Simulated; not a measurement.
Two free-standing sheets computed with a plane-wave code: CaO (honeycomb monolayer, relaxed with r2SCAN, a = 3.760 Å); SnSe2 (1T monolayer, relaxed with r2SCAN, a = 3.835 Å). Levels count from the vacuum; they are Kohn-Sham or hybrid levels of free sheets, without interface dipoles, strain from stacking or quasiparticle shifts. The cells were built from prototypes, so some may not be known phases; spin polarisation is off.

| level | CaO valence top (eV) | CaO conduction bottom (eV) | SnSe2 valence top (eV) | SnSe2 conduction bottom (eV) |
| --- | --- | --- | --- | --- |
| PBE | -4.30 | -1.72 | -6.04 | -5.19 |
| r2SCAN | -4.50 | -1.40 | -6.36 | -5.24 |
| HSE06 | -5.24 | -1.41 | -6.57 | -5.09 |
| PBE0 | -5.65 | -1.10 | -6.91 | -4.76 |

(1) Work out the band offsets of the pair with HSE06.

(2) Which type of alignment is that, and where do carriers collect?

(3) What is the lattice mismatch?

(4) Do the edges of SnSe2 straddle the water redox levels at pH 0, −4.44 and −5.67 eV?

## Answers

(1) Valence offset: -5.24 − (-6.57) = 1.33 eV, with CaO on top. Conduction offset: |-1.41 − (-5.09)| = 3.68 eV, with SnSe2 lower.

(2) Type II: holes collect in CaO and electrons in SnSe2, across an interlayer gap of -5.09 − (-5.24) = 0.15 eV. The levels disagree: PBE type III, r2SCAN type III, HSE06 type II, PBE0 type II.

(3) (3.835 − 3.760)/3.760 = +2.0 %, so a stack forms a moiré pattern or strains both layers.

(4) The conduction bottom, -5.09 eV, lies 0.65 eV below H⁺/H₂, and the valence top, -6.57 eV, 0.90 eV below O₂/H₂O: no.

No spin-orbit coupling is included; it can move band edges with weight on the heavy atoms by tenths of an eV.

Where an edge lies off the special points, it is a point of the mesh or the k point where a search put PBE's edge or least direct gap, reused for the other functionals, whose own edges may lie a little apart; PBE's own value is read along its path and can be a few hundredths of an eV high.

The meshes of the hybrids are coarse, so their gaps aren't converged to the digits shown.

Timing: 12 timed runs behind this (inputs of 2 to 3 atoms) needed 5.2 s to 1.8 min of wall time each (median 15 s), on 2 threads of AMD EPYC 7R13 (Zen 3), plus one NVIDIA H100 GPU for 8 of the runs. Among them: PBE band structure (2 runs), 5.2 to 11 s each on 2 threads; PBE relaxation (2 runs), 6.3 to 36 s each on one NVIDIA H100 GPU, with 2 threads; r2SCAN relaxation (2 runs), 5.6 to 46 s each on one NVIDIA H100 GPU, with 2 threads; PBE0 single point (2 runs), 13 s to 1.8 min each on one NVIDIA H100 GPU, with 2 threads. Each time covers all that its run computed. The hosts were shared with other jobs. The program was a development build.
